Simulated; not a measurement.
Cu Kα1 powder pattern (kinematic, no thermal factors).
| 2θ (°) | relative intensity |
| --- | --- |
| 11.76 | 90 |
| 23.65 | 23 |
| 34.17 | 28 |
| 35.80 | 18 |
| 36.26 | 79 |
| 41.98 | 100 |
| 48.39 | 4 |
| 50.33 | 19 |
| 60.56 | 30 |
| 61.18 | 25 |
| 61.63 | 3 |
| 62.54 | 8 |
| 66.54 | 8 |
| 71.97 | 3 |
| 72.39 | 9 |
| 72.95 | 15 |
| 73.24 | 11 |
| 75.87 | 4 |
| 76.97 | 15 |
| 81.60 | 5 |
| 83.08 | 4 |
| 85.90 | 5 |

The pattern is computed from a structure relaxed with the program, DFT PBE, scalar-relativistic, plane waves, PAW. No spin polarisation. Its elements are Al, In, N.

Question: Give the structure.

Answer: Al$_{2}$InN$_{3}$.
Space group P-3m1 (No. 164). a = 3.027 Å, b = 3.027 Å, c = 7.518 Å, α = 90.00°, β = 90.00°, γ = 120.00°
| atom | site | symmetry | x | y | z |
| --- | --- | --- | --- | --- | --- |
| Al | 2d | 3m. | 0.3333 | 0.6667 | 0.1555 |
| In | 1b | -3m. | 0.0000 | 0.0000 | 0.5000 |
| N | 2d | 3m. | 0.3333 | 0.6667 | 0.6968 |
| N | 1a | -3m. | 0.0000 | 0.0000 | 0.0000 |

A pattern alone doesn't exclude other cells with like lines; this is the one computed.

Another cell of Al2InN3 relaxed alike, in I-4m2, lies 253 meV/atom lower, so this cell isn't the stable form at this level.

It was reached by relaxing an invented guess, and it needn't be the stable form of this composition.

Wall time of the runs with 6 atoms in the input, where recorded: PBE cell relaxation (2 runs), 20 to 89 s each; PBE single point, 60 s. They ran on one thread of Arm Neoverse V2. Launch command: `dft run input.yaml --threads 1 --pin off --max-ram 2560MiB --backend cpu --events-out ev --progress --plain --runs-dir out`. This isn't a like-for-like benchmark. The hosts were shared, and the program was a development build.
